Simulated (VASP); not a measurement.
VASP 6.6.1 run: InSb

INCAR

```
GGA = PE
LREAL = .FALSE.
ISIF = 2
SIGMA = 0.02
EDIFF = 1E-7
NBANDS = 26
NELM = 85
LASPH = .TRUE.
LWAVE = .FALSE.
IBRION = -1
LCHARG = .FALSE.
PREC = High
ISMEAR = -1
NSW = 0
ENCUT = 520
```

KPOINTS

```
KPOINTS created by Atomic Simulation Environment
0
Gamma
6 6 4
0 0 0
```

POSCAR

```
In Sb
 1.0000000000000000
     4.4859741676217366    0.0000000000000000    0.0000000000000000
    -2.2429870838108683    3.8849675898811755    0.0000000000000000
     0.0000000000000000    0.0000000000000000    7.7242205929000001
 In  Sb
   2   2
Cartesian
  0.0000000000000000  2.5899783932541163  0.0333355337556214
  2.2429870838108679  1.2949891966270581  3.8954458302056199
  0.0000000000000000  2.5899783932541163  2.8632471885818780
  2.2429870838108679  1.2949891966270581  6.7253574850318767
```

The recommended PBE PAW datasets give the neutral cell 36 valence electrons.

Command

```
mpirun -np 1 vasp_std
```

Task: Predict the outcome of this run.

Result: It converged. Results: gap between bands v and c on the k mesh 0.00 eV; least direct gap on the k mesh 0.00 eV; pressure 3.6 GPa; largest force 0.03 eV/Å. Band v is the last that the valence electrons fill when counted band by band, and c is the next.

OSZICAR

```
N       E                     dE             d eps       ncg     rms          rms(c)
DAV:   1     0.290634670828E+03    0.29063E+03   -0.15739E+04  1092   0.142E+03
DAV:   2     0.117525243278E+02   -0.27888E+03   -0.27215E+03  1118   0.352E+02
DAV:   3    -0.130100510845E+02   -0.24763E+02   -0.24510E+02  1390   0.122E+02
DAV:   4    -0.138817070670E+02   -0.87166E+00   -0.87041E+00  1294   0.259E+01
DAV:   5    -0.139261018602E+02   -0.44395E-01   -0.44392E-01  1692   0.529E+00    0.609E+00
DAV:   6    -0.137149866492E+02    0.21112E+00   -0.36290E-01  1506   0.753E+00    0.347E+00
DAV:   7    -0.136865153885E+02    0.28471E-01   -0.22423E-01  1680   0.346E+00    0.833E-01
DAV:   8    -0.136862315461E+02    0.28384E-03   -0.23676E-02  1436   0.170E+00    0.475E-01
DAV:   9    -0.136873289482E+02   -0.10974E-02   -0.23290E-03  1360   0.423E-01    0.141E-01
DAV:  10    -0.136877235690E+02   -0.39462E-03   -0.45914E-04  1192   0.142E-01    0.378E-02
DAV:  11    -0.136877602385E+02   -0.36669E-04   -0.39622E-05  1440   0.493E-02    0.273E-02
DAV:  12    -0.136877944635E+02   -0.34225E-04   -0.63126E-05  1146   0.381E-02    0.993E-03
DAV:  13    -0.136877949161E+02   -0.45263E-06   -0.23153E-06  1314   0.884E-03    0.307E-03
DAV:  14    -0.136877950680E+02   -0.15185E-06   -0.84671E-07   992   0.514E-03    0.164E-03
DAV:  15    -0.136877953075E+02   -0.23950E-06   -0.15774E-07   994   0.343E-03    0.644E-04
DAV:  16    -0.136877953763E+02   -0.68792E-07   -0.22502E-08   650   0.176E-03
   1 F= -.13687795E+02 E0= -.13687602E+02  d E =-.385837E-03
```

Standard output (part)

```
POSCAR found type information on POSCAR InSb
 POSCAR found :  2 types and       4 ions
 LDA part: xc-table for (Slater+PW92), standard interpolation
 POSCAR, INCAR and KPOINTS ok, starting setup
 WAVECAR not read
 entering main loop
```

On sound settings PBE gives a gap of 0.00 eV on its mesh and a pressure of 3.6 GPa for the intended cell.

The VASP run behind this (4 atoms in its input) took 56 s (wall time) on one MPI rank of Intel Xeon Platinum 8488C. The host was shared with other jobs, which can slow a run.
